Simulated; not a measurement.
# AlGaO3: the band gap up the ladder of functionals

One table from this session's results is given with a row withheld; the runs are named, their logs left out.

The runs shown are made with an electronic-structure code. PAW datasets, plane waves. These are computed values for a spin-unpolarised cell that may be hypothetical; none is a measurement.

**The structure to begin with**

The cell was relaxed beforehand with r2SCAN.

The symmetry is R3c (No. 161, trigonal); conventional cell a = 4.873 Å, c = 13.186 Å, 9.04 Å³ an atom. Near Al stand 6 O at 1.87–1.97 Å; near Ga stand 6 O at 1.91–2.08 Å; near O stand 2 Al at 1.87–1.97 Å and 2 Ga at 1.91–2.08 Å.

Coordinates:

```
CELL_PARAMETERS angstrom
2.43648 1.40670 4.39530
-2.43648 1.40670 4.39530
0.00000 -2.81341 4.39530
ATOMIC_POSITIONS crystal
Al 0.85056 0.85056 0.85056
Ga 0.64195 0.64195 0.64195
Al 0.35056 0.35056 0.35056
Ga 0.14195 0.14195 0.14195
O 0.73460 0.45702 0.06586
O 0.95702 0.23460 0.56586
O 0.06586 0.73460 0.45702
O 0.45702 0.06586 0.73460
O 0.56586 0.95702 0.23460
O 0.23460 0.56586 0.95702
```

The first run:

The input, input.yaml:

```yaml
crystal:
  lattice:
    - [2.4364840636, 1.40670473, 4.3953032608]
    - [-2.4364840636, 1.40670473, 4.3953032608]
    - [0.0, -2.81340946, 4.3953032608]
  atoms:
    - { symbol: Al, position: [0.8505596031, 0.8505596031, 0.8505596031] }
    - { symbol: Ga, position: [0.6419516438, 0.6419516438, 0.6419516438] }
    - { symbol: Al, position: [0.3505596031, 0.3505596031, 0.3505596031] }
    - { symbol: Ga, position: [0.1419516438, 0.1419516438, 0.1419516438] }
    - { symbol: O, position: [0.7346020899, 0.4570242964, 0.0658623667] }
    - { symbol: O, position: [0.9570242964, 0.2346020899, 0.5658623667] }
    - { symbol: O, position: [0.0658623667, 0.7346020899, 0.4570242964] }
    - { symbol: O, position: [0.4570242964, 0.0658623667, 0.7346020899] }
    - { symbol: O, position: [0.5658623667, 0.9570242964, 0.2346020899] }
    - { symbol: O, position: [0.2346020899, 0.5658623667, 0.9570242964] }
kpoints:
  mp_grid: { grid: [6, 6, 6] }
  band_path:
    path:
      - [[0.0, 0.0, 0.0], [-0.5, -0.5, -0.5], [-0.5, -0.234953495641, -0.765046504359]]
      - [[-0.234953495641, 0.234953495641, -0.5], [-4.557650877938e-17, -4.557650877938e-17, -0.5], [0.0, 0.0, 0.0], [-8.723273137397e-17, 0.3674767478205, -0.3674767478205]]
      - [[-0.3674767478205, -1.048303675558e-17, -0.6325232521795], [-0.5, -3.26363733233e-17, -0.5], [0.0, 0.0, 0.0]]
    npoints: 10
hamiltonian:
  xc: pbe
scf:
  occupations: { method: fermi_dirac, width: 0.02 }
  n_extra_bands: 6
output:
  forces: true
  stress: true
  eigenvalues: true
  write_density: true
  write_potential: true
  elf: true
  volumetric_format: npy
```

The run is started by

```
$ dft run input.yaml --threads 2 --pin off --max-ram 29491MiB --backend cpu --events-out ev --progress --plain --runs-dir out
```

Steps of the session up to this table: Band structure with PBE; r2SCAN; HSE06 at the same geometry; Single point with PBE+SOC; PBE0 at the same geometry.

One table of the session follows, with a row left open; its other results are not shown here.

```
  level  gap (eV)
    PBE      4.07
 r2SCAN      4.81
  HSE06         ?
PBE+SOC      4.07
   PBE0      6.61
```

**Question.** Estimate the row for HSE06.

**Answer.** gap (eV): 5.88. In the column «gap (eV)» it lies between r2SCAN (4.81) and PBE0 (6.61).

Meshes: PBE 6×6×6, r2SCAN 6×6×6, HSE06 4×4×4, PBE+SOC 6×6×6, PBE0 4×4×4

PBE+SOC gives the least gap, 4.07 eV, and PBE0 the largest, 6.61 eV. Against HSE06, PBE is short by 1.81 eV, at 69 % of it, and r2SCAN 82 %. PBE0 lies 0.74 eV above HSE06, which differs from it by screening the long-range exchange.

To keep in mind: Warnings in the runs' records: stress scf threshold loose, stress exchange threshold loose.

Cost: 5 timed runs behind this (inputs of 10 atoms) took 6.1 to 42 s of wall time each (median 15 s), on 2 threads of AMD EPYC 7R13 (Zen 3), plus one NVIDIA H100 GPU for 3 of the runs. Among them: PBE band structure, 11 s on 2 threads; r2SCAN single point, 15 s on 2 threads; PBE0 single point, 41 s on one NVIDIA H100 GPU, with 2 threads; HSE06 single point, 42 s on one NVIDIA H100 GPU, with 2 threads. This isn't a like-for-like benchmark. The hosts were shared, and the program was a development build.
